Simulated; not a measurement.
## Zn₄O: from a guess to a relaxed structure

The calculation used DFT PBE, scalar-relativistic, plane waves, PAW. Cutoff 420 eV, Gaussian smearing, Γ-centred meshes. Cell and atoms relax first on a coarse mesh, the cell is then made exact in the group found at 0.06 to 0.08 Å, and last on a converged mesh; the steps can't lower the symmetry of their start. No spin polarisation.

The guess for Zn₄O was made by a generator: species swapped into a database cell of FeCu4 (R-3m, No. 166), with O on the Fe sites and Zn on the Cu sites. Lengths were set from tabulated atomic sizes, so they are only a guess.

```cif
data_structure
_symmetry_space_group_name_H-M 'R-3m:H'
_symmetry_Int_Tables_number 166
_cell_length_a 2.6202
_cell_length_b 2.6202
_cell_length_c 32.3311
_cell_angle_alpha 90.000
_cell_angle_beta 90.000
_cell_angle_gamma 120.000
_cell_volume 192.23
loop_
_atom_site_label
_atom_site_type_symbol
_atom_site_symmetry_multiplicity
_atom_site_Wyckoff_symbol
_atom_site_fract_x
_atom_site_fract_y
_atom_site_fract_z
_atom_site_occupancy
Zn1 Zn 6 c 0.66667 0.33333 0.73352 1
Zn2 Zn 6 c 0.00000 0.00000 0.80005 1
O1 O 3 a 0.00000 0.00000 0.00000 1
```

Energies over the elements count from the elements' standard structures at the same level (O₂ as a molecule), with no fitted energy shifts.

Question: What does it relax into?

Answer: The symmetry stays R-3m (No. 166). The volume per atom grows by 5.9 %, from 12.8 to 13.6 Å³. The shortest distance goes from 2.62 Å (O–O and Zn–Zn) to 2.17 Å (Zn–O). The ratio c/a of the conventional cell changes by a factor of 0.72. Conventional cell: a = 2.982 Å, c = 26.444 Å. Around Zn on its first site lie 3 O at 2.17 Å, 3 Zn at 2.68 Å, 6 Zn at 2.98 Å and 3 Zn at 3.15 Å; around Zn on its second site lie 6 Zn at 2.68–2.69 Å and 6 Zn at 2.98 Å; O has 6 Zn at 2.17 Å.

```cif
data_structure
_symmetry_space_group_name_H-M 'R-3m:H'
_symmetry_Int_Tables_number 166
_cell_length_a 2.9821
_cell_length_b 2.9821
_cell_length_c 26.4443
_cell_angle_alpha 90.000
_cell_angle_beta 90.000
_cell_angle_gamma 120.000
_cell_volume 203.66
loop_
_atom_site_label
_atom_site_type_symbol
_atom_site_symmetry_multiplicity
_atom_site_Wyckoff_symbol
_atom_site_fract_x
_atom_site_fract_y
_atom_site_fract_z
_atom_site_occupancy
Zn1 Zn 6 c 0.66667 0.33333 0.71659 1
Zn2 Zn 6 c 0.00000 0.00000 0.79432 1
O1 O 3 a 0.00000 0.00000 0.00000 1
```

Question: How does it come out in energy, and is it a metal?

Answer: The energy over the elements is −0.41 eV/atom. The gap on the 12×12×12 mesh of the 5-atom cell is 0 eV (a metal).

The last run used Gaussian smearing of 0.10 eV. A structure relaxed within its symmetry needn't be a true minimum. Another cell of the same search, in P3m1, lies 14 meV/atom lower, so this cell isn't the stable form at this level.

Wall time of the runs with 5 atoms in the input, where recorded: PBE single point (2 runs), 7.9 to 8.3 s each; PBE cell relaxation (3 runs), 33 to 90 s each. They ran on one thread of Intel Xeon 6975P-C (Granite Rapids). Launch command: `dft run input.yaml --threads 1 --pin off --max-ram 2560MiB --backend cpu --events-out ev --progress --plain --runs-dir out`. Each time covers all that its run computed. The hosts were shared with other jobs. The program was a development build.
